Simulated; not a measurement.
**Relaxing Zr3F**

The calculation used an electronic-structure code, DFT PBE, scalar-relativistic, plane waves, PAW. Cutoff 420 eV, Γ-centred k mesh, Gaussian smearing, no spin polarisation in the final step.

The start puts Zr3F on the anti-BiF3 (D0_3) structure type (Fm-3m, No. 225), with F in place of Bi, Zr in place of F, at a guessed volume.

```
CELL_PARAMETERS angstrom
0.00000 3.23641 3.23641
3.23641 0.00000 3.23641
3.23641 3.23641 0.00000
ATOMIC_POSITIONS crystal
Zr 0.50000 0.50000 0.50000
Zr 0.25000 0.25000 0.25000
Zr 0.75000 0.75000 0.75000
F 0.00000 0.00000 0.00000
```

Cell and atoms relax at zero pressure; the relaxation can't lower the symmetry of the start. After a coarse first stage the cell is made exact in the group found at 0.06 Å.

Energies over the elements count from the elements' standard structures at the same level (F₂ as a molecule), with no empirical corrections.

(1) Describe the relaxed structure.

(2) What are its volume, energy, density and gap?

Results:

(1) It keeps Fm-3m (No. 225). The result has the BiF3 (D0_3) structure. Conventional cell: a = 6.846 Å. Around Zr on Wyckoff site b (1 atom of the primitive cell) lie 8 Zr at 2.96 Å and 6 F at 3.42 Å; Zr on Wyckoff site c (2 atoms of the primitive cell) has 4 F at 2.96 Å, 4 Zr at 2.96 Å and 6 Zr at 3.42 Å; F is coordinated by 8 Zr at 2.96 Å and 6 Zr at 3.42 Å.

```cif
data_structure
_symmetry_space_group_name_H-M 'Fm-3m'
_symmetry_Int_Tables_number 225
_cell_length_a 6.8463
_cell_length_b 6.8463
_cell_length_c 6.8463
_cell_angle_alpha 90.000
_cell_angle_beta 90.000
_cell_angle_gamma 90.000
_cell_volume 320.90
loop_
_atom_site_label
_atom_site_type_symbol
_atom_site_symmetry_multiplicity
_atom_site_Wyckoff_symbol
_atom_site_fract_x
_atom_site_fract_y
_atom_site_fract_z
_atom_site_occupancy
Zr1 Zr 4 b 0.50000 0.00000 0.00000 1
Zr2 Zr 8 c 0.25000 0.75000 0.75000 1
F1 F 4 a 0.00000 0.00000 0.00000 1
```

(2) The volume per atom is 20.06 Å³, the density is 6.06 g/cm³ and the energy over the elements is 0.06 eV/atom. The gap on the 12×12×12 mesh is 0 eV (a metal).

The final run used a 12×12×12 mesh on its 4-atom cell and 0.10 eV smearing. The k mesh leaves about 4 meV/atom of noise in metals. Symmetry constrained the relaxation, so the result can be a saddle point.

Cost: 3 runs of about 0.84 core-minutes in all, on Arm Neoverse V2 (shared hosts).